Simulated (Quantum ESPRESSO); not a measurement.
Here is a Quantum ESPRESSO 7.5 calculation.

run.py

```python
import numpy as np
from ase.calculators.espresso import Espresso, EspressoProfile
from ase.io import read

atoms = read('BeOsF2.xyz')

input_data = {
    'control': {'calculation': 'scf', 'prefix': 'pwscf', 'outdir': './tmp', 'tprnfor': True, 'tstress': True, 'disk_io': 'nowf'},
    'system': {'ecutwfc': 88.0, 'nbnd': 25, 'input_dft': 'vdw-df-obk8', 'occupations': 'smearing', 'smearing': 'gaussian', 'degauss': 0.00367493},
    'electrons': {'conv_thr': 8e-10, 'electron_maxstep': 120, 'mixing_beta': 0.5},
}
pseudopotentials = {'F': 'F.upf', 'Be': 'Be.upf', 'Os': 'Os.upf'}
profile = EspressoProfile(command='pw.x', pseudo_dir='pseudo')
dft = Espresso(profile=profile, input_data=input_data, pseudopotentials=pseudopotentials, kpts=(8, 8, 8), koffset=(0, 0, 0))
atoms.calc = dft

print(f'energy {atoms.get_potential_energy():.8f} eV')
print('forces (eV/A)')
print(np.round(atoms.get_forces(), 6))
print('stress (eV/A^3, Voigt)')
print(np.round(atoms.get_stress(), 8))
print(f'Fermi level {dft.get_fermi_level():.4f} eV')
```

BeOsF2.xyz

```xyz
4
Lattice="3.3141438700 0.0000000000 0.0000000000 0.0000000000 3.3141438700 0.0000000000 0.0000000000 0.0000000000 3.3387970400" Properties=species:S:1:pos:R:3 pbc="T T T"
Be     0.0000000000      0.0000000000      0.0000000000
Os     1.6570719350      1.6570719350      1.6693985200
F      0.0000000000      1.6570719350      1.6693985200
F      1.6570719350      0.0000000000      1.6693985200
```

Potentials or basis: PseudoDojo 0.4.1 SR LDA standard.

The run is started by

```bash
$ OMP_NUM_THREADS=1 python run.py
```

What does it give for the pressure?

178.5 GPa.

Estimate the band gap on the k mesh.

none (metal or under the smearing width).

Stress tensor (GPa, compression positive):
```
249.59   0.00   0.00
  0.00 249.59   0.00
  0.00   0.00  36.19
```

Caveat: the potentials were made for another functional, which shifts forces and pressure; the pressure on the cell as given is tens of GPa. Spin-orbit coupling is left out, which matters for the levels of Os.

The optB88-vdW single point behind this (4 atoms in its input) took 2.3 min on one thread of Intel Xeon Platinum 8488C (Sapphire Rapids). The host was shared with other jobs, which can slow a run.
